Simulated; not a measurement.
# Cu3Pd: from a trial structure to a relaxed crystal

All numbers below come from DFT PBE, scalar-relativistic, plane waves, PAW. Cutoff 420 eV, Γ-centred k mesh, Gaussian smearing, no spin polarisation in the final step.

Cu3Pd was placed on the A15 structure type (Pm-3n, No. 223), with Pd in place of Si, Cu in place of Cr, at a guessed volume.

```
CELL_PARAMETERS angstrom
4.69524 0.00000 0.00000
0.00000 4.69524 0.00000
0.00000 0.00000 4.69524
ATOMIC_POSITIONS crystal
Cu 0.00000 0.50000 0.25000
Cu 0.00000 0.50000 0.75000
Cu 0.25000 0.00000 0.50000
Cu 0.75000 0.00000 0.50000
Cu 0.50000 0.75000 0.00000
Cu 0.50000 0.25000 0.00000
Pd 0.00000 0.00000 0.00000
Pd 0.50000 0.50000 0.50000
```

Cell and atoms relax at zero pressure; the relaxation can't lower the symmetry of the start.

Formation energies are uncorrected and refer to the elements' standard structures at the same level.

(1) Which crystal results?

(2) What are its volume, energy, density and gap?

## Answers

(1) It keeps Pm-3n (No. 223). The result has the A15 structure. Conventional cell: a = 4.725 Å. Cu has 2 Cu at 2.36 Å, 4 Pd at 2.64 Å and 8 Cu at 2.89 Å; Pd is coordinated by 12 Cu at 2.64 Å.

Space group Pm-3n (No. 223). a = 4.725 Å, b = 4.725 Å, c = 4.725 Å, α = 90.00°, β = 90.00°, γ = 90.00°
```csv
atom,site,symmetry,x,y,z
Cu,6c,-4m.2,0.0000,0.5000,0.2500
Pd,2a,m-3.,0.0000,0.0000,0.0000
```

(2) The volume per atom is 13.19 Å³, the density is 9.35 g/cm³ and the energy over the elements is 0.00 eV/atom. The gap on the 8×8×8 mesh is 0 eV (a metal).

The final run used a 8×8×8 mesh on its 8-atom cell and 0.10 eV smearing. The k mesh leaves about 4 meV/atom of noise in metals. Symmetry constrained the relaxation, so the result can be a saddle point.

Cost: 2 runs of about 0.9 core-minutes in all, on AMD EPYC 9B14 (Zen 4) (shared hosts).